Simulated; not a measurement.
Method: DFT PBE, scalar-relativistic, plane waves, PAW. All cells share a 420 eV cutoff and Γ-centred k meshes spaced at most about 0.3 Å⁻¹ (about 0.25 or finer for metals, 2π included). No spin polarisation.

Temperature and zero-point effects are left out.

Compare these two cells of BeCd2S2, each relaxed at this level.

A.

```yaml
crystal:
  lattice:
    - [3.70308, 0.00000, 0.00000]
    - [0.00000, 3.70308, 0.00000]
    - [0.00000, 0.00000, 7.02675]
  atoms:
    - { symbol: Be, position: [0.00000, 0.00000, 0.50000] }
    - { symbol: Cd, position: [0.50000, 0.50000, 0.00000] }
    - { symbol: Cd, position: [0.50000, 0.50000, 0.50000] }
    - { symbol: S, position: [0.00000, 0.00000, 0.78121] }
    - { symbol: S, position: [0.00000, 0.00000, 0.21879] }
```

B.

```yaml
crystal:
  lattice:
    - [6.71725, 0.00000, 0.00000]
    - [-3.35863, 5.81731, 0.00000]
    - [0.00000, 0.00000, 10.96784]
  atoms:
    - { symbol: Be, position: [0.00000, 0.00000, 0.00000] }
    - { symbol: Cd, position: [0.00000, 0.00000, 0.61929] }
    - { symbol: Cd, position: [0.00000, 0.00000, 0.38071] }
    - { symbol: S, position: [0.00000, 0.00000, 0.83063] }
    - { symbol: S, position: [0.00000, 0.00000, 0.16937] }
```

Question: Which would you expect to be lower, and how large is the difference?

Answer: A is lower, by 121 meV/atom. A has space group P4/mmm (No. 123), 19.3 Å³/atom and no gap on its mesh; B has space group P6/mmm (No. 191), 85.7 Å³/atom and a gap of 2.57 eV. Counting S atoms around Be and Cd (those within 1.25 times the shortest such distance or 1.15 times the sum of covalent radii; the shortest distance is added where it is long for a bond; a slash parts the counts of unlike sites), A has Be 2, Cd 8 from 3.0 Å/8 from 3.3 Å and B has Be 2, Cd 1. Both come from invented guesses. The lowest form computed isn't among them: it has space group P6_3/mmc (No. 194), 26.1 Å³/atom and lies 116 meV/atom below the best shown.

No dispersion correction is applied, so the spacing and binding between layers, chains or molecules are poorly described (P6/mmm), and this can change margins and order among such cells. Kohn–Sham gaps at this level usually fall short of measured ones. Cells relaxed within their symmetry can be saddle points. Some candidate types were left out of the draw beforehand, so a known form may be missing.
